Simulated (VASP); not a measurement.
# Mg2ZnO3 (C2/m) in VASP: notebook

The runs below take Mg2ZnO3 through single point, with PBE.

Program: VASP 6.6.1. These are calculated values, not measurements. Logs are shortened: lines on timing, memory, paths and dates and some standing lists are left out, and cuts for length are marked.

### Step 1. The structure

Symmetry: C2/m, No. 12, monoclinic system. The conventional cell has a = 5.244 Å, b = 9.079 Å, c = 5.234 Å, α = 90.00°, β = 109.55°, γ = 90.00°. Mg (site symmetry 2/m) is surrounded by 6 O at 2.11 to 2.15 Å. Mg (site symmetry 2) has 6 O at 2.11 to 2.13 Å as nearest neighbours. Mg (site symmetry 2/m) has 6 O at 2.13 to 2.14 Å as nearest neighbours. Zn (site symmetry 2) is surrounded by 6 O at 2.16 to 2.17 Å. Around O (site symmetry 1) lie 4 Mg at 2.11 to 2.14 Å and 2 Zn at 2.17 Å. O (site symmetry m) is surrounded by 4 Mg at 2.12 to 2.15 Å and 2 Zn at 2.16 Å.

The cell was built by a generator and needn't be a form met in nature.

### Step 2. Single point, PBE

INCAR reads:

```
SYSTEM = Mg2ZnO3
PREC     = Normal         ! precision mode
ENCUT    = 520            ! plane-wave cutoff, eV
EDIFF    = 1E-5           ! SCF threshold, eV
ISMEAR   = 0              ! smearing method
SIGMA    = 0.05           ! smearing width, eV
LREAL    = Auto         
LASPH    = .True.         ! aspherical terms in the spheres
NELM     = 80             ! most SCF steps
ALGO     = Fast           ! electronic algorithm
ISIF     = 2              ! what is computed and relaxed
LWAVE    = .False.        ! write WAVECAR
LCHARG   = .False.        ! write CHGCAR
GGA      = PE             ! functional
NBANDS   = 46             ! bands
```

KPOINTS reads:

```
regular mesh
0
Gamma
  4 4 4
  0 0 0
```

POSCAR reads:

```
Mg2ZnO3
1.0
    2.6219600000     -4.5392600000      0.0000000000
    2.6219600000      4.5392600000      0.0000000000
   -1.7513370000      0.0000000000      4.9326060000
Mg Zn O
4 2 6
Direct
    0.0000000000      0.0000000000      0.5000000000
    0.3317560000      0.6682440000      0.5000000000
    0.6682440000      0.3317560000      0.5000000000
    0.5000000000      0.5000000000      0.0000000000
    0.1661960000      0.8338040000      0.0000000000
    0.8338040000      0.1661960000      0.0000000000
    0.9138770000      0.5852880000      0.2566620000
    0.4147120000      0.0861230000      0.7433380000
    0.5852880000      0.9138770000      0.2566620000
    0.0861230000      0.4147120000      0.7433380000
    0.2567220000      0.2567220000      0.2548200000
    0.7432780000      0.7432780000      0.7451800000
```

Potentials or basis: VASP PAW PBE potentials, release 64 (Mg, Zn, O).

Launch:

```
cat potpaw_PBE.64/Mg/POTCAR potpaw_PBE.64/Zn/POTCAR potpaw_PBE.64/O/POTCAR > POTCAR
mpirun -np 1 vasp_std > vasp.out
```

OUTCAR:

```text
SYSTEM = Mg2ZnO3
   PREC = Normal
   ENCUT = 520
   EDIFF = 1E-5
   ISMEAR = 0
   LREAL = Auto
   LASPH = .True.
   NELM = 80
   ISIF = 2
   GGA = PE

 ion  position               nearest neighbor table
   1  0.000  0.000  0.500-   7 2.11   8 2.11   9 2.11  10 2.11  11 2.15  12 2.15   2 3.01   3 3.01
                             5 3.02   6 3.02   5 3.02   6 3.02   4 3.02   4 3.02   3 3.03   3 3.03
   2  0.332  0.668  0.500-   9 2.11  10 2.11  11 2.12  12 2.12   7 2.13   8 2.13   1 3.01   3 3.01
                             3 3.01   5 3.02   5 3.02   6 3.02   6 3.02   4 3.03   4 3.03   1 3.03
   3  0.668  0.332  0.500-   7 2.11   8 2.11  11 2.12  12 2.12   9 2.13  10 2.13   1 3.01   2 3.01
                             2 3.01   6 3.02   6 3.02   5 3.02   5 3.02   4 3.03   4 3.03   1 3.03
   4  0.500  0.500  0.000-  11 2.13  12 2.13   9 2.14  10 2.14   7 2.14   8 2.14   1 3.02   1 3.02
                             5 3.03   5 3.03   6 3.03   6 3.03   3 3.03   2 3.03   3 3.03   2 3.03
   5  0.166  0.834  0.000-  11 2.16  12 2.16   9 2.17  10 2.17   7 2.17   8 2.17   6 3.02   2 3.02
                             2 3.02   1 3.02   1 3.02   3 3.02   3 3.02   4 3.03   4 3.03   4 3.03
   6  0.834  0.166  0.000-  11 2.16  12 2.16   7 2.17   8 2.17   9 2.17  10 2.17   5 3.02   3 3.02
                             3 3.02   1 3.02   1 3.02   2 3.02   2 3.02   4 3.03   4 3.03   4 3.03
   7  0.914  0.585  0.257-   3 2.11   1 2.11   2 2.13   4 2.14   6 2.17   5 2.17
   8  0.415  0.086  0.743-   3 2.11   1 2.11   2 2.13   4 2.14   6 2.17   5 2.17
   9  0.585  0.914  0.257-   2 2.11   1 2.11   3 2.13   4 2.14   5 2.17   6 2.17
  10  0.086  0.415  0.743-   2 2.11   1 2.11   3 2.13   4 2.14   5 2.17   6 2.17
  11  0.257  0.257  0.255-   2 2.12   3 2.12   4 2.13   1 2.15   5 2.16   6 2.16
  12  0.743  0.743  0.745-   2 2.12   3 2.12   4 2.13   1 2.15   5 2.16   6 2.16

  LATTYP: Found a base centered monoclinic cell.
 ALAT       =     5.2439200000
 B/A-ratio  =     1.7312468535
 C/A-ratio  =     0.9981634315
 COS(beta)  =    -0.3345892707

  Lattice vectors:

 A1 = (   2.6219600000,  -4.5392600000,   0.0000000000)
 A2 = (   2.6219600000,   4.5392600000,   0.0000000000)
 A3 = (  -1.7513370000,   0.0000000000,   4.9326060000)

Analysis of symmetry for initial positions (statically):
=====================================================================
 Subroutine PRICEL returns:
 Original cell was already a primitive cell.

 Routine SETGRP: Setting up the symmetry group for a
 base centered monoclinic supercell.

 Subroutine GETGRP returns: Found  4 space group operations
 (whereof  4 operations were pure point group operations)
 out of a pool of  4 trial point group operations.

The static configuration has the point symmetry C_2h.

Analysis of symmetry for dynamics (positions and initial velocities):
=====================================================================
 Subroutine PRICEL returns:
 Original cell was already a primitive cell.

 Routine SETGRP: Setting up the symmetry group for a
 base centered monoclinic supercell.

 Subroutine GETGRP returns: Found  4 space group operations
 (whereof  4 operations were pure point group operations)
 out of a pool of  4 trial point group operations.

The dynamic configuration has the point symmetry C_2h.

 Subroutine INISYM returns: Found  4 space group operations
 (whereof  4 operations are pure point group operations),
 and found     1 'primitive' translations

----------------------------------------------------------------------------------------

                                     Primitive cell

  volume of cell :     117.4134

  direct lattice vectors                    reciprocal lattice vectors
     2.621960000 -4.539260000  0.000000000     0.190697036 -0.110150113  0.067707572
     2.621960000  4.539260000  0.000000000     0.190697036  0.110150113  0.067707572
    -1.751337000  0.000000000  4.932606000     0.000000000  0.000000000  0.202732592

  length of vectors
     5.242094580  5.242094580  5.234289182     0.230396879  0.230396879  0.202732592

  position of ions in fractional coordinates (direct lattice)
     0.000000000  0.000000000  0.500000000
     0.331756000  0.668244000  0.500000000
     0.668244000  0.331756000  0.500000000
     0.500000000  0.500000000  0.000000000
     0.166196000  0.833804000  0.000000000
     0.833804000  0.166196000  0.000000000
     0.913877000  0.585288000  0.256662000
     0.414712000  0.086123000  0.743338000
     0.585288000  0.913877000  0.256662000
     0.086123000  0.414712000  0.743338000
     0.256722000  0.256722000  0.254820000
     0.743278000  0.743278000  0.745180000

[... 31 lines left out ...]
     0.057599220  0.057599220  0.050683148

  Shift w.r.t. Gamma in fractional coordinates (k-lattice)
     0.000000000  0.000000000  0.000000000

 Subroutine IBZKPT returns following result:
 ===========================================

 Found     24 irreducible k-points:

 Following reciprocal coordinates:
            Coordinates               Weight
  0.000000  0.000000  0.000000      1.000000
  0.250000 -0.000000  0.000000      4.000000
  0.500000 -0.000000  0.000000      2.000000
  0.250000  0.250000  0.000000      2.000000
  0.500000  0.250000  0.000000      4.000000
 -0.250000  0.250000  0.000000      2.000000
[... 16 lines left out ...]
 -0.250000  0.250000  0.500000      2.000000
  0.500000  0.500000  0.500000      1.000000
   k-points           NKPTS =     24   k-points in BZ     NKDIM =     24   number of bands    NBANDS=     46
   number of dos      NEDOS =    301   number of ions     NIONS =     12
   total plane-waves  NPLWV =  27000
   dimension x,y,z NGX =    30 NGY =   30 NGZ =   30
   dimension x,y,z NGXF=    60 NGYF=   60 NGZF=   60
   ions per type =               4   2   6
   NGX,Y,Z   is equivalent  to a cutoff of   9.51,  9.51,  9.53 a.u.
   NGXF,Y,Z  is equivalent  to a cutoff of  19.03, 19.03, 19.06 a.u.
 SYSTEM =  Mg2ZnO3
   PREC   = normal    normal or accurate (medium, high low for compatibility)
   ISTART =      0    job   : 0-new  1-cont  2-samecut
   ICHARG =      2    charge: 1-file 2-atom 10-const
   ISPIN  =      1    spin polarized calculation?
   LNONCOLLINEAR =      F non collinear calculations
   LSORBIT =      F    spin-orbit coupling
   LASPH  =      T    aspherical Exc in radial PAW
   ENCUT  =  520.0 eV  38.22 Ry    6.18 a.u.   9.75  9.75  9.73*2*pi/ulx,y,z
   NELM   =     80;   NELMIN=  2; NELMDL= -5     # of ELM steps
   EDIFF  = 0.1E-04   stopping-criterion for ELM
   LREAL  =      T    real-space projection
   EDIFFG = 0.1E-03   stopping-criterion for IOM
   NSW    =      0    number of steps for IOM
   IBRION =     -1    ionic relax: 0-MD 1-quasi-New 2-CG
   NFREE  =      0    steps in history (QN), initial steepest desc. (CG)
   ISIF   =      2    stress and relaxation
   ISYM   =      2    0-nonsym 1-usesym 2-fastsym
   POTIM  = 0.5000    time-step for ionic-motion
   TEBEG  =    0.0;   TEEND  =   0.0 temperature during run
   PSTRESS=    0.0 pullay stress
   NELECT =      68.0000    total number of electrons
   NUPDOWN=      -1.0000    fix difference up-down
   EMIN   =  10.00;   EMAX   =-10.00  energy-range for DOS
   EFERMI =   0.00;   METHOD = LEGACY
   ISMEAR =     0;   SIGMA  =   0.05  broadening in eV -4-tet -1-fermi 0-gaus
   EFERMI_NEDOS =   21; number of points for ismear=-14 and -15
   IALGO  =     68    algorithm
   IMIX   =      4    mixing-type and parameters
     AMIX     =   0.40;   BMIX     =  1.00
     AMIX_MAG =   1.60;   BMIX_MAG =  1.00
  volume/ion in A,a.u.               =       9.78        66.03
  Fermi-wavevector in a.u.,A,eV,Ry     =   1.364600  2.578720 25.335850  1.862132
  Thomas-Fermi vector in A             =   2.490901
   LORBIT       =      0    0 simple, 1 ext, 2 COOP (PROOUT), +10 PAW based schemes
   GGA     = PE    functional components
   LHFCALC =     F    Hartree Fock is set to
   AEXX    =    0.0000 exact exchange contribution
   IVDW    =     0    specifies the selected vdW correction
   LEPSILON=     F    determine dielectric tensor
   LRPA    =     F    only Hartree local field effects (RPA)
 non-spin polarized calculation
 RMM-DIIS sequential band-by-band and
 Gauss-broadening in eV      SIGMA  =   0.05
  energy-cutoff  :      520.00
  volume of cell :      117.41
 maximum number of plane-waves:      3188
   NGX = 19   NGY = 19   NGZ = 19

 number of electron      68.0000023 magnetization

 Free energy of the ion-electron system (eV)
  ---------------------------------------------------
  ext. energy  EPLUGINS =         0.00000000
  ---------------------------------------------------
  free energy    TOTEN  =       -64.96813861 eV

  energy without entropy =      -64.96813861  energy(sigma->0) =      -64.96813861

 E-fermi :   3.1222     XC(G=0): -11.3424

 val. band max:        2.8746326907   @ k =   0.5000   0.5000   0.0000
 cond. band min:       5.7207763871   @ k =   0.0000   0.0000   0.0000
 fundamental gap:      2.8461436964
 Fermi energy:         3.1222357248

 k-point     1 :       0.0000    0.0000    0.0000
  band No.  band energies     occupation
      1     -14.7397      2.00000
      2     -13.4996      2.00000
      3     -13.3368      2.00000
      4     -13.3082      2.00000
      5     -13.3067      2.00000
      6     -13.2814      2.00000
[... 1165 lines left out ...]
     45      13.8971      0.00000
     46      14.2543      0.00000

------------------------ aborting loop because EDIFF is reached ----------------------------------------

  FORCE on cell =-STRESS in cart. coord.  units (eV):
  Direction    XX          YY          ZZ          XY          YZ          ZX
  --------------------------------------------------------------------------------------
  -------------------------------------------------------------------------------------
  Total       -0.0717229     -0.0575933     -0.0669644      0.0000000      0.0000000     -0.0119323
  in kB       -0.9787035     -0.7858959     -0.9137704      0.0000000      0.0000000     -0.1628231
  external PRESSURE =      -0.8927900 kB  Pullay stress =       0.0000000 kB

 VOLUME and BASIS-vectors are now :
 -----------------------------------------------------------------------------
  energy-cutoff  :      520.00
  volume of cell :      117.41
      direct lattice vectors                 reciprocal lattice vectors
     2.621960000 -4.539260000  0.000000000     0.190697036 -0.110150113  0.067707572
     2.621960000  4.539260000  0.000000000     0.190697036  0.110150113  0.067707572
    -1.751337000  0.000000000  4.932606000     0.000000000  0.000000000  0.202732592

 POSITION                                       TOTAL-FORCE (eV/Angst)
 -----------------------------------------------------------------------------------
     -0.87567      0.00000      2.46630        -0.000000     -0.000000      0.000000
      1.74629      1.52741      2.46630         0.000000     -0.002101      0.000000
      1.74629     -1.52741      2.46630         0.000000      0.002101      0.000000
      2.62196      0.00000      0.00000        -0.000000     -0.000000      0.000000
      2.62196      3.03045      0.00000         0.000000     -0.001562      0.000000
      2.62196     -3.03045      0.00000         0.000000      0.001562      0.000000
      3.48125     -1.49155      1.26601        -0.000285      0.003879      0.008553
      0.01133     -1.49155      3.66659         0.000285      0.003879     -0.008553
      3.48125      1.49155      1.26601        -0.000285     -0.003879      0.008553
      0.01133      1.49155      3.66659         0.000285     -0.003879     -0.008553
      0.89995      0.00000      1.25693        -0.004589     -0.000000      0.007897
      2.59263      0.00000      3.67568         0.004589     -0.000000     -0.007897
 -----------------------------------------------------------------------------------
    total drift:                               -0.000000     -0.000000     -0.000000

  FREE ENERGIE OF THE ION-ELECTRON SYSTEM (eV)
  ---------------------------------------------------
  free  energy   TOTEN  =       -64.9681386092 eV

  energy  without entropy=      -64.9681386092  energy(sigma->0) =      -64.96813861
```

It took 2.1 min on 1 thread of Intel Xeon Platinum 8259CL at 2.50GHz (Skylake/Cascade Lake), shared host; peak memory 0.22 GiB.

Results:

- Free energy: -64.9681 eV
- Pressure: -0.1 GPa
- Largest force: 0.009 eV/Å
- Band gap on the k mesh: 2.85 eV, indirect (least direct gap 3.18 eV)

Forces on the atoms (eV/Å):
```
Mg   0.000  0.000  0.000
Mg   0.000 -0.002  0.000
Mg   0.000  0.002  0.000
Mg   0.000  0.000  0.000
Zn   0.000 -0.002  0.000
Zn   0.000  0.002  0.000
O    0.000  0.004  0.009
O    0.000  0.004 -0.009
O    0.000 -0.004  0.009
O    0.000 -0.004 -0.009
O   -0.005  0.000  0.008
O    0.005  0.000 -0.008
```

Levels at points of the mesh, in eV from the valence-band top:
```tsv
k point	band 32	band 33	band 34	band 35	band 36	band 37
(0.00, 0.00, 0.00)	-0.49	-0.38	-0.34	2.85	6.74	7.51
(0.50, 0.00, 0.00)	-0.77	-0.41	-0.20	5.68	6.01	8.01
(0.50, 0.50, 0.00)	-0.29	-0.14	0.00	5.57	5.71	6.72
(0.00, 0.00, 0.50)	-0.70	-0.07	-0.07	5.00	5.94	7.52
(0.50, 0.00, 0.50)	-0.47	-0.30	-0.20	5.92	5.94	6.72
(0.50, 0.50, 0.50)	-0.67	-0.65	-0.43	6.06	6.46	8.12
```

A k mesh can miss the band edges. A hybrid or GW would open this gap; PBE tends to underestimate it.

### Step 3. Single point, PBE

This run uses another cell than the first one, of 12.23 Å³/atom, 1.250 times its volume.

INCAR is that of step 2.

KPOINTS is that of step 2.

POSCAR reads:

```
Mg2ZnO3
1.0
    4.9361200000     -2.8509400000      0.0000000000
    4.9361200000      2.8509400000      0.0000000000
    0.0000000000      0.0000000000      5.2144700000
Mg Zn O
4 2 6
Direct
    0.8341610000      0.4988120000      0.4995100000
    0.4988120000      0.8341610000      0.9995100000
    0.1658390000      0.5011880000      0.9995100000
    0.5011880000      0.1658390000      0.4995100000
    0.1679180000      0.8320820000      0.4964930000
    0.8320820000      0.1679180000      0.9964930000
    0.5045570000      0.8324910000      0.3823090000
    0.1675090000      0.4954430000      0.3823090000
    0.8313330000      0.1686670000      0.3848060000
    0.8324910000      0.5045570000      0.8823090000
    0.4954430000      0.1675090000      0.8823090000
    0.1686670000      0.8313330000      0.8848060000
```

Potentials or basis: VASP PAW PBE potentials, release 64 (Mg, Zn, O).

Launch:

```
cat potpaw_PBE.64/Mg/POTCAR potpaw_PBE.64/Zn/POTCAR potpaw_PBE.64/O/POTCAR > POTCAR
mpirun -np 1 vasp_std > vasp.out
```

Run time: 1.7 min. Hardware: 1 thread of Intel Xeon Platinum 8259CL at 2.50GHz (Skylake/Cascade Lake), shared host; peak memory 0.23 GiB.

It converged, with:

```yaml
Free_energy: -65.0135 eV
Pressure: 0.1 GPa
Largest_force: 0.013 eV/Å
Band_gap_on_the_k_mesh: 2.50 eV, direct
```

Forces on the atoms (eV/Å):
```
Mg  -0.003 -0.003 -0.009
Mg  -0.003  0.003 -0.009
Mg   0.003  0.003 -0.009
Mg   0.003 -0.003 -0.009
Zn   0.000 -0.012  0.006
Zn   0.000  0.012  0.006
O    0.005  0.000  0.004
O   -0.005  0.000  0.004
O    0.000 -0.002  0.003
O    0.005  0.000  0.004
O   -0.005  0.000  0.004
O    0.000  0.002  0.003
```

Stress tensor (GPa, compression positive):
```
0.20 0.00 0.00
0.00 0.11 0.00
0.00 0.00 0.05
```

Levels at points of the mesh, in eV from the valence-band top:
```tsv
k point	band 31	band 32	band 33	band 34	band 35	band 36	band 37	band 38
(0.00, 0.00, 0.00)	-0.49	-0.09	-0.06	0.00	2.50	6.78	8.08	8.08
(0.50, 0.00, 0.00)	-0.47	-0.36	-0.29	-0.23	4.96	5.34	7.37	7.51
(0.50, 0.50, 0.00)	-0.57	-0.47	-0.22	-0.17	4.88	5.57	6.97	7.51
(0.00, 0.00, 0.50)	-0.26	-0.26	-0.22	-0.22	4.91	4.91	8.33	8.33
(0.50, 0.00, 0.50)	-0.60	-0.60	-0.36	-0.36	6.09	6.09	6.56	6.56
(0.50, 0.50, 0.50)	-0.59	-0.59	-0.43	-0.43	6.07	6.07	6.67	6.67
```
